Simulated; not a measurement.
input.yaml

```yaml
crystal:
  lattice:
    - [-1.42851443, 1.7352019378, 1.2730321456]
    - [1.7352019378, -1.42851443, 1.2730321456]
    - [2.9478532552, 2.9478532552, -0.7113334133]
  atoms:
    - { symbol: Cu, position: [0.0416600345, 0.9583399655, 0.0] }
    - { symbol: Cu, position: [0.7083399655, 0.2916600345, 0.5] }
hamiltonian:
  xc: blyp
  pseudopotentials:
    kind: paw
    paw:
      Cu: "pseudopotentials/Cu.paw"
basis:
  ecutwfc: 420
  fft_grid_basis: typed
kpoints:
  mp_grid: { grid: [15, 15, 8], shift: [0, 0, 0] }
magnetization:
  spin_polarized: false
scf:
  occupations: { method: fermi_dirac, width: 0.1 }
  lower_state_search: "off"
output:
  stress: true
```

Terminal output

```
Engine: dft, aarch64-unknown-linux-gnu
Pseudopotentials: kind: paw
Pseudopotential: Cu, paw, valence charge 19, recommended cutoff 420 eV (normal) 
Functional definition: BLYP
  parameter beta = 0.0042
  parameter a = 0.04918
  parameter b = 0.132
  parameter c = 0.2533
  parameter d = 0.349
  exchange = b88_x(beta = beta)
  correlation = lyp_c(a = a, b = b, c = c, d = d)
Crystal: 2 atoms, lattice volume = 24.435 Å³
Basis set: ecut = 420 eV, 465 PW (Γ), exchange–correlation on 36×36×60 points (8 copies of the dense FFT grid, shifted against one another)
Bands: 23, of which v1, the nominal top of the filled ones, is band 19 counted from 1 (18 counted from 0)
Symmetry: 4 space group operations
Space group: C2/c (ITA 15), of the structure as read, at distance tolerance 2.9e-5 Å
k-points: 488 of 1800
Non-local potential: Cu, projectors of the file, l = 0: 3, l = 1: 2, l = 2: 3, l = 3: 1
PAW form: soft (Blöchl's): semilocal exchange-correlation on the pseudo side does not see the compensation charge
PAW frozen core: Cu, regenerated for the run's functional, and the local potential with it (the file was generated under x = pbe(κ = 0.804, μ = 0.2195149727645171), c = pbe(β = 0.06672455060314922))
PAW one-centre angular grid: Cu, 590 points (default); XC on 64 Gauss nodes
Initial density: superposition of atomic densities (neutral atoms: chi_scale 0, normalization atom), corrected by the library's trained network
Initial wavefunctions: pseudopotential atomic-orbital guess
Functional: x = b88, c = lyp
SCF iter   1: F=—  HF=-13268.356441 eV  |F-HF|=—  |Δ(HF+E_count)|=         —  Δρ=1.90e-2  dr2=6.29e-2  ethr=1.77e-3  ⟨swp⟩=4.7  Hψ=41149  notcnv=0
SCF iter   2: F=—  HF=-13268.349680 eV  |F-HF|=—  |Δ(HF+E_count)|=   6.76e-3  Δρ=9.51e-3  dr2=1.83e-2  ethr=1.66e-4  ⟨swp⟩=1.4  Hψ=15383  notcnv=0
SCF iter   3: F=—  HF=-13268.347131 eV  |F-HF|=—  |Δ(HF+E_count)|=   2.55e-3  Δρ=3.26e-3  dr2=1.70e-3  ethr=4.81e-5  ⟨swp⟩=1.0  Hψ=11213  notcnv=0
SCF iter   4: F=—  HF=-13268.346734 eV  |F-HF|=—  |Δ(HF+E_count)|=   3.97e-4  Δρ=3.56e-4  dr2=1.00e-5  ethr=4.47e-6  ⟨swp⟩=2.0  Hψ=16067  notcnv=0
SCF iter   5: F=—  HF=-13268.346778 eV  |F-HF|=—  |Δ(HF+E_count)|=   4.44e-5  Δρ=9.41e-5  dr2=1.53e-6  ethr=2.64e-8  ⟨swp⟩=2.0  Hψ=20632  notcnv=0
SCF iter   6: F=-13268.346778 eV  HF=-13268.346778 eV  |F-HF|=9.28e-11  |Δ(HF+E_count)|=   9.63e-8  Δρ=9.03e-6  dr2=1.38e-8  ethr=2.63e-10  ⟨swp⟩=3.0  Hψ=44281  notcnv=0
SCF 1 converged in 6 iterations: F = -13268.346778 eV  dr2 = 1.38e-8
SCF converged after 6 iterations
Free energy (F): -13268.346778 eV
Harris-Foulkes:  -13268.346778 eV  (|F-HF|=9.28e-11)
Internal energy: -13268.327610 eV  (E = F + TS)
E sigma→0 (E₀):  -13268.337194 eV
Entropy (-TS):   -0.019168 eV (-9.584 meV/atom)
Fermi energy:    16.601610 eV
--- Per-component energies (eV) ---
  E_band       = -725.124641
  E_kinetic    = 600.960713
  E_local      = -8225.386998  (includes V_loc(G=0)·N_el)
  E_nonlocal   = 771.367053
  E_hartree    = 3630.105915
  E_xc         = -176.290787
  E_vxc        = -226.807601  (∫ρ·V_xc dr)
  E_paw        = -3350.508699  (= ΣΔE_a)
  E_vpaw       = -905.456408  (= ΣTr[D̂ρ^β])
  E_aug_tail   = 0.000488  (compensation charges beyond the density's cutoff)
  E_ewald      = -6518.576235
  E_core_change = 0.000939  (= ΣΔE_core)
  E_smearing   = -0.019168  (= −TS)
  E_closure    = -0.000000  (closes the sum)
  Σ components = -13268.346778   (vs F -13268.346778, Δ=0.00e0)
--- Stress (GPa, compression-positive) ---
        5.215765       0.793261      -0.182605
        0.793261       5.215765      -0.182605
       -0.182605      -0.182605       4.479789
  P = ⅓ Tr σ = 4.9704 GPa (49.704 kbar)
```

The BLYP equation of state behind this (2 atoms in its input) took 7.1 s of wall time on 2 threads of Arm Neoverse V1. The host was shared, so the time is rough. The program was a development build.
